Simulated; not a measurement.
## Energy ranking of TiIn5 structures

Level of theory: DFT PBE, scalar-relativistic, plane waves, PAW. All cells share a 420 eV cutoff and Γ-centred k meshes spaced at most about 0.3 Å⁻¹ (about 0.25 or finer for metals, 2π included). Spin is collinear in cells that carry moments; the others ran without spin or lost their moments.

The zero of energy is the elements' standard structures at the same level; no fitted shifts are applied.

Temperature and zero-point effects are left out. The comparison covers the computed candidates alone. Another magnetic order may lie lower.

Invented guesses were relaxed alike, and ends that match in structure, energy and magnetic state were merged. ΔE counts from the first row. Coordination counts all near atoms (those within 1.25 times the shortest distance at each site; a plus sign parts nearer from farther groups; a slash parts the counts of unlike sites). The ends were matched against large subsets of the Crystallography Open Database and the Materials Project, so a missing match doesn't prove that a structure is unreported.

```
#        reached from  type and space group  atoms  Å³/atom        coordination  ΔE (meV/atom)  gap on mesh (eV)           moments  in databases
1  Mg5Cu type (P-62m)       P-62m (No. 189)      6     24.6  Ti 6+6, In 6+6/8+4              0              0.00  parallel, 0.6 μB      no match
2  LuCu5 type (F-43m)       F-43m (No. 216)      6     25.4    Ti 16, In 6+6/16            138              0.00  parallel, 1.6 μB      no match
3         random cell      I4/mmm (No. 139)      6     32.2      Ti 4+2, In 4/6            205              0.00              none      no match
4  YZn5 type (P6/mmm)      P6/mmm (No. 191)      6     27.9  Ti 6+12, In 4+4/12            289              0.00  parallel, 1.9 μB      no match
```

The lowest: Space group P-62m (No. 189), hexagonal, a = 6.040 Å, c = 4.676 Å. Ti has 6 In at 2.98 Å and 6 In at 3.49 Å; In on a site of symmetry -6 has 6 In at 3.14 Å, 3 Ti at 3.49 Å and 3 In at 3.49 Å; In on a site of symmetry m2m is surrounded by 2 Ti at 2.98 Å, 6 In at 3.14–3.19 Å and 4 In at 3.64 Å. Its energy over the elements is +0.13 eV/atom. A positive value: parting into the elements would lower its energy. An observed structure of this formula, if there is one, may be missing.

```
CELL_PARAMETERS angstrom
6.04005 0.00000 0.00000
-3.02003 5.23084 0.00000
0.00000 0.00000 4.67559
ATOMIC_POSITIONS crystal
Ti 0.00000 0.00000 0.50000
In 0.66667 0.33333 0.50000
In 0.30524 0.00000 0.00000
In 0.69476 0.69476 0.00000
In 0.00000 0.30524 0.00000
In 0.33333 0.66667 0.50000
```

The second: Space group F-43m (No. 216), cubic, a = 8.474 Å. Around Ti lie 16 In at 3.51–3.67 Å; In on a site of symmetry 3m has 6 In at 2.99–3.00 Å, 3 Ti at 3.51 Å and 3 In at 3.51 Å; around In on a site of symmetry -43m lie 12 In at 3.51 Å and 4 Ti at 3.67 Å. Counting all near atoms, the first has Ti 6+6, In 6+6/8+4 and the second has Ti 16, In 6+6/16. Cells relaxed within their symmetry can be saddle points.

```cif
data_structure
_symmetry_space_group_name_H-M 'P 1'
_symmetry_Int_Tables_number 1
_cell_length_a 5.9922
_cell_length_b 5.9922
_cell_length_c 5.9922
_cell_angle_alpha 60.000
_cell_angle_beta 60.000
_cell_angle_gamma 60.000
_cell_volume 152.14
loop_
_atom_site_label
_atom_site_type_symbol
_atom_site_fract_x
_atom_site_fract_y
_atom_site_fract_z
_atom_site_occupancy
Ti1 Ti 0.00000 0.00000 0.00000 1
In1 In 0.37478 0.87566 0.37478 1
In2 In 0.37478 0.37478 0.87566 1
In3 In 0.37478 0.37478 0.37478 1
In4 In 0.87566 0.37478 0.37478 1
In5 In 0.75000 0.75000 0.75000 1
```

Some structure types and database cells were kept out of the candidates from the start, so a known form may be missing.
